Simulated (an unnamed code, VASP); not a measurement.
**Ti2Ni in VASP and in the unnamed code**

```
Ni Ti
1.0
     0.00000    2.85931    2.85931
     2.85931    0.00000    2.85931
     2.85931    2.85931    0.00000
Ni Ti
1 2
Direct
  0.00000 0.00000 0.00000
  0.25000 0.25000 0.25000
  0.75000 0.75000 0.75000
```

The cell was built by a generator and needn't be a form met in nature.

Alike in both runs: task single point; functional PBE; k mesh 5 × 5 × 5; occupations tetrahedron; no spin polarisation.

```csv
,VASP,unnamed code
version,VASP 6.6.1,unnamed code
potentials or method,"VASP PAW PBE potentials, release 64 (Ni, Ti_sv)",PAW plane waves
plane-wave cutoff (eV),520,420
valence electrons in the cell,34,42
```

The unnamed code gave:

| Property | Result |
| --- | --- |
| gap on the k mesh at the Fermi level (eV) | none |
| pressure (GPa) | 9.4 |

Q: Which values does VASP return?

A: gap on the k mesh at the Fermi level (eV): none; pressure (GPa): 9.0.

A gap of «none» marks a metal or a gap that the smearing closes. The functional is the same, so the differences come from potentials, cutoffs and numerics. The two sets of potentials don't hold the same shells in valence. The unnamed code warned: «band_table_not_solved_further».

Caveats: the k mesh is coarse (spacing up to 0.38 Å⁻¹), so the values aren't converged; tetrahedron occupations give inexact forces and stress in metals. Spin polarisation is off, so any magnetic state and its effect on volume and gap are missing.

Run times:

|  | VASP | unnamed code |
| --- | --- | --- |
| wall time | not given | 1.4 s |
| run on | 1 core | 1 thread |
| processor | AMD EPYC 9R45 (Zen 5) | Intel Xeon Platinum 8259CL (Skylake/Cascade Lake) |
| launch command | `mpirun -np 1 vasp_std > vasp.out` | `dft run input.yaml --threads 1 --pin off --max-ram 2560MiB --backend cpu --events-out ev --progress --plain --runs-dir out` |

Each run was timed once on a shared host, so it is rough. A time includes anything else that the run computed. The unnamed code was a development build. These times show the scale of the cost.
